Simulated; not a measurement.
Cl started on a N site in β-Si3N4, 42 atoms, charge +2 (first site at 0.700, 0.670, 0.417 in fractions of the cell)

All numbers come from an electronic-structure code (PAW, plane waves, no spin–orbit coupling) at the single k point (¼, ¼, ¼) without its symmetry partners. The atoms were relaxed with PBEsol in a fixed cell; other functionals are single points on those atoms unless said otherwise. The valence top and gap of the host come from its small cell on a dense mesh, with the band extrema sought between the mesh points, lined up by the mean potential, PBEsol gap 4.19 eV, HSE06 (atoms relaxed with HSE06) gap 5.76 eV. The charge correction uses an assumed dielectric constant of 8.

Cell: a = 7.625 Å, b = 7.625 Å, c = 8.731 Å, α = 90.00°, β = 90.00°, γ = 120.00°.

Nearest atoms after relaxation, from the placed atom (for vacancies from the middle of the vacant sites): Si at 2.11 Å, Si at 2.11 Å, Si at 2.49 Å, N at 2.70 Å, N at 2.70 Å, N at 2.84 Å, N at 2.86 Å, N at 2.86 Å.

Chemical potentials μ are those of reference phases of the elements at zero temperature by the same functional (the usual solids, diamond for C, grey Sn, and the molecules H2, N2, O2, F2, Cl2, Br2 and S8).

```tsv
functional	E(defect) − E(host) − Σ nμ + q·E_VBM (eV)	monopole (eV)	alignment (eV)	formation energy at E_F = VBM (eV)	moment (μB)	wall time, shared host
PBEsol	0.59	1.33	0.27	2.19	0 (no spin)	10 s on NVIDIA GB300 (relaxation)
HSE06 (atoms relaxed with HSE06)	-0.82	1.33	0.31	0.82	0 (no spin)	18 s on NVIDIA GB300 (relaxation)
```

HSE06 (atoms relaxed with HSE06) one-electron levels near the gap (the ten most localised at most), from the host's valence top, not corrected for the charge's images:

```csv
level (eV),spin,filling,atoms sharing it,element of the atom with most weight
5.69,both,0.00,25.7,spread
5.91,both,0.00,20.9,spread
```

All elements are taken at their own reference at once; growth conditions shift these energies, within the limits that competing phases set.

One k point and a cell of this size can leave errors of several tenths of an eV in such numbers.

Chlorine fits the nitrogen site poorly. Two Si neighbours at 2.11 Å are slightly beyond a normal Si–Cl single bond, while the third at 2.49 Å is at most a weak contact. Nitrogen readily forms three short bonds to silicon, whereas chlorine is larger and normally monovalent, so size and valence both work against equal threefold bonding. Replacing nitride by chloride leaves two surplus electrons, and the +2 state corresponds to their removal. The empty levels listed are spread over much of the cell, which suggests host conduction states rather than a chlorine-centred trap, though their closeness to the band edge leaves this open.

The formation energy at the valence top falls from 2.19 eV with PBEsol to 0.82 eV with HSE06, probably in large part because a deeper hybrid valence edge counts twice for this charge. The lower value does not imply easy incorporation in n-type material, since the cost of this charge state rises at twice the rate of the Fermi level. Donor behaviour would need the neutral and +1 states for comparison.
